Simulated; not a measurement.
## Notes on SrAsPt

```xyz
6
Lattice="2.1694 3.9104 -0.0398 -2.2650 3.9656 0.0144 -0.0971 -0.0262 8.1436" Properties=species:S:1:pos:R:3 pbc="T T T"
Pt    2.0405    3.8268    8.0523
Pt   -0.0806    0.0463    4.0117
As   -0.1473    2.5967    6.0707
As   -0.1367    5.1546    1.9745
Sr   -0.1156    2.6179    2.0928
Sr   -0.1126    5.1707    6.1461
```

Single point with r2SCAN, no spin polarisation. Cutoff 500 eV, PAW datasets, 5×5×3 (shifted by 0, 0.5, 0 steps) k mesh, fermi-dirac filling (width 0.0279 eV).

(1) Is there a gap?

(2) Is the cell too large or too small?

(3) Where is the largest force?

(4) Describe some of the short contacts.

Origin: a cell with some sites substituted, so it need not be a known compound. Caveats: the k mesh is coarse if the cell is a metal; atoms or cell far from equilibrium.

## Answers

(1) It is a metal, with about 3.4 states/eV a cell as the mean within 0.25 eV of the Fermi level, mostly As p (47 %) and Pt d (39 %).

(2) The pressure is 7.2 GPa (compression positive), so with the atoms held at these fractions the cell would first expand; the forces are large, so a full relaxation may end otherwise. The principal stresses -14.4, 14.2, 21.9 GPa differ, so its shape would change too.

(3) The largest is on As3: 1.58 eV/Å, components (1.55, 0.12, -0.26). It makes 152° with the line to a nearest neighbour, Sr6 at 2.52 Å, pointing away from it.

(4) As–Sr at 2.52 Å: least valence density 0.39 e/Å³ and ELF 0.23 there. Pt–Sr at 3.17 Å: least valence density 0.14 e/Å³ and ELF 0.08 there. Pt–As at 3.20 Å: least valence density 0.20 e/Å³ and ELF 0.38 there. Both are smooth PAW fields, read partly inside the augmentation spheres.

Run time: the run behind this (6 atoms in its input) took 77 s of wall time on 2 threads (processor not recorded). The program was a development build.
